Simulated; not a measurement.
## KLuO₂ (NaFeO2-type structure)

Method: PBEsol, scalar-relativistic; no spin polarisation; PAW, 420 eV, Γ-centred 10×10×10 mesh, 0.05 eV Gaussian smearing; PAW files: the program's generated set soft_2.

```cif
data_structure
_symmetry_space_group_name_H-M 'R-3m:H'
_symmetry_Int_Tables_number 166
_cell_length_a 3.3576
_cell_length_b 3.3576
_cell_length_c 18.4096
_cell_angle_alpha 90.000
_cell_angle_beta 90.000
_cell_angle_gamma 120.000
_cell_volume 179.73
loop_
_atom_site_label
_atom_site_type_symbol
_atom_site_symmetry_multiplicity
_atom_site_Wyckoff_symbol
_atom_site_fract_x
_atom_site_fract_y
_atom_site_fract_z
_atom_site_occupancy
K1 K 3 b 0.66667 0.33333 0.83333 1
Lu1 Lu 3 a 0.00000 0.00000 0.00000 1
O1 O 6 c 0.33333 0.66667 0.93828 1
```

The start was a prototype's sites filled with these elements, not a measured cell.

The cell is relaxed to zero pressure at this level.

The run used a cell of 4 atoms; the mesh refers to it.

| Item | Value |
| --- | --- |
| Volume | 14.98 Å³/atom |
| Formation energy from the elements (0 K, uncorrected) | -2.82 eV/atom |
| Bulk modulus (Birch–Murnaghan) | 93 GPa |
| Pressure derivative B0′ | 4.7 |

Fill in the band gap (PBEsol).

3.66 eV.

What does PBEsol give for the f electrons (orthogonalised atomic orbitals)?

Lu 13.99.

Formal charges K⁺, Lu³⁺, O²⁻ balance and leave closed shells on every ion, so a band insulator is expected, and the gap is 3.66 eV.

Shannon's ionic radii give a check on the bond lengths: K⁺ with 6 neighbours 1.38 Å + O²⁻ 1.40 Å = 2.78 Å against a computed mean of 2.74 Å; Lu³⁺ with 6 neighbours 0.86 Å + O²⁻ 1.40 Å = 2.26 Å against a computed mean of 2.25 Å. Sums and bonds agree within 3 %, so ion sizes set the bond lengths.

Semilocal functionals underestimate band gaps, commonly by a third or more. For elements this heavy, spin–orbit coupling would shift levels and gaps; it isn't included here.

Wall times with 4 atoms in the input, where recorded: PBEsol fixed-volume relaxation (4 runs), 24 to 35 s each; PBEsol single point, 27 s. They ran on 4 threads (processor not recorded). Launch command: `dft run input.yaml --threads 4 --pin off --max-ram 4096MiB --backend cpu --events-out ev --progress --plain --runs-dir out`. This isn't a like-for-like benchmark. The program was a development build.
